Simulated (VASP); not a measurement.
**Fe: single point with PBEsol**

Fe:

```
CELL_PARAMETERS angstrom
3.66869 0.00000 0.00000
-1.83435 3.17718 0.00000
0.00000 0.00000 4.20682
ATOMIC_POSITIONS crystal
Fe 0.00000 0.00000 0.25000
Fe 0.00000 0.00000 0.75000
Fe 0.33333 0.66667 0.75000
Fe 0.66667 0.33333 0.25000
```

The cell was built by a generator and needn't be a form met in nature.

```yaml
Program: VASP 6.6.1
Task: single point
Functional: PBEsol
Potentials_or_basis: VASP PAW PBE potentials, release 64 (Fe)
Cutoff: 520 eV
k_mesh: 9 × 9 × 2
Occupations: gaussian, width 0.1 eV
Spin: no spin polarisation
```

| Property | Result |
| --- | --- |
| Pressure | -1.2 GPa |
| Band gap on the k mesh | none (metal or under the smearing width) |

Stress tensor (GPa, compression positive):
```
-1.25  0.00  0.00
 0.00 -1.25  0.00
 0.00  0.00 -1.00
```

Levels at points of the mesh, in eV from the Fermi level:
| k point | band 14 | band 15 | band 16 | band 17 | band 18 | band 19 |
| --- | --- | --- | --- | --- | --- | --- |
| (0.00, 0.00, 0.00) | -1.23 | -1.23 | -0.54 | -0.05 | 0.25 | 0.25 |
| (0.00, 0.00, 0.50) | -1.04 | -1.04 | -1.04 | -0.16 | -0.16 | -0.04 |

Wall time 16 s on 1 thread of Intel(R) Xeon(R) 6975P-C (Granite Rapids), on a shared host, peak memory 0.16 GiB.

Caveat: the k mesh is coarse (spacing up to 0.75 Å⁻¹), so the values aren't converged; the PAW data sets were made with another functional, which shifts forces and pressure a little; the run has no spin polarisation. Spin polarisation is off, so any magnetic state and its effect on volume and gap are missing.
